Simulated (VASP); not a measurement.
A run of VASP 6.6.1:

The input INCAR:

```
SYSTEM = CuN
PREC = Accurate ; ENCUT = 520
EDIFF = 1E-7 ; ISMEAR = 0
SIGMA = 0.05 ; LREAL = .FALSE.
LASPH = .TRUE. ; NELM = 60
ALGO = Normal ; ISIF = 2
LWAVE = .FALSE. ; LCHARG = .FALSE.
ISPIN = 2 ; MAGMOM = 0.54 -0.18 0 0
LORBIT = 11 ; LMAXMIX = 4
LDAU = .TRUE. ; LDAUTYPE = 2
LDAUL = 2 -1 ; LDAUU = 5 0
LDAUJ = 0 0 ; LDAUPRINT = 1
GGA = PS ; NBANDS = 28
```

Contents of KPOINTS:

```
Automatic mesh
0
G
  7 7 4
  0 0 0
```

The input POSCAR:

```
CuN
1.0
    3.1347509500      0.0000000000      0.0000000000
   -1.5673754700      2.7147739500      0.0000000000
    0.0000000000      0.0000000000      4.3690753700
Cu N
2 2
Direct
    0.0000000000      0.0000000000      0.0000000000
    0.0000000000      0.0000000000      0.5000000000
    0.3333333333      0.6666666667      0.2500000000
    0.6666666667      0.3333333333      0.7500000000
```

Potentials or basis: VASP PAW PBE potentials, release 64 (Cu, N).

Command:

```console
$ cat potpaw_PBE.64/Cu/POTCAR potpaw_PBE.64/N/POTCAR > POTCAR
$ mpirun -np 1 vasp_std > vasp.out
```

Hardware: 1 thread of Intel(R) Xeon(R) Platinum 8488C (Sapphire Rapids), on a shared host.

Problem. Estimate the wall time of this run.

Solution. Run time: 49 s on 1 thread of Intel(R) Xeon(R) Platinum 8488C (Sapphire Rapids) (shared host), peak memory 0.18 GiB. Counts: scf iterations 19, k points 28.
